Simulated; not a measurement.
PtTe2 as a 1T monolayer, relaxed with r2SCAN: 3 runs, each a calculation of independent-particle optics. In-plane lattice: a = 3.983 Å, b = 3.983 Å, γ = 120.0°; thickness between the outer nuclei 2.79 Å. Pt is surrounded by 6 Te at 2.69 Å; Te is surrounded by 3 Pt at 2.69 Å. Spin-unpolarised throughout. Whether this structure exists isn't addressed.

```
Pt Te
1.0
     3.98340    0.00000    0.00000
    -1.99170    3.44972    0.00000
     0.00000    0.00000   30.52659
Pt Te
1 2
Direct
  0.00000 0.00000 0.29482
  0.33333 0.66667 0.34060
  0.66667 0.33333 0.24905
```
Periodic in the plane only; c spans the vacuum.

On meshes this coarse, single peaks can be features of the mesh. No local fields, no excitons; the zone sum runs over the cells of the mesh, and ε∞ includes the bands left out of the spectrum. Up to four peaks are listed, those above 15 % of the tallest and inside the complete range; the four can differ from row to row.

| functional | k mesh | broadening (eV) | scissors (eV) | range (eV) | direct gap on the mesh before scissors (eV) | ε∞ xx | ε∞ yy | ε∞ zz | complete up to (eV) | tallest peaks of mean ε₂ (eV) |
| --- | --- | --- | --- | --- | --- | --- | --- | --- | --- | --- |
| PBE | 6×6×1 | 0.1 | 0.00 | 0–12 | 1.27 | 6.09 | 6.09 | 2.87 | 12.0 | 1.40 2.30 2.70 4.75 |
| r2SCAN | 6×6×1 | 0.1 | 0.00 | 0–12 | 1.47 | 5.27 | 5.27 | 2.70 | 12.0 | 1.55 2.45 2.90 5.60 |
| PBE | 6×6×1 | 0.1 | 0.44 (to HSE06) | 0–12 | 1.27 | 5.14 | 5.14 | 2.67 | 12.0 | 1.85 2.75 3.15 5.20 |

A sheet's ε refers to the whole height of the cell: ε − 1 falls as one over that height, zz lacks the depolarisation, and means are over the plane.

The fundamental gap is indirect (0.97 eV with PBE on 6×6×1); the table holds the direct one.

No spin-orbit coupling is included; it can move band edges with weight on the heavy atoms by tenths of an eV.

Run times: 3 timed runs behind this (inputs of 3 atoms) took 9.8 to 21 s of wall time each, on 4 threads of Intel Xeon 6975P-C (Granite Rapids). Launch command: `dft run input.yaml --threads 4 --pin off --max-ram 5529MiB --backend cpu --events-out ev --progress --plain --runs-dir out`. The hosts were shared, so the times are rough. The program was a development build.
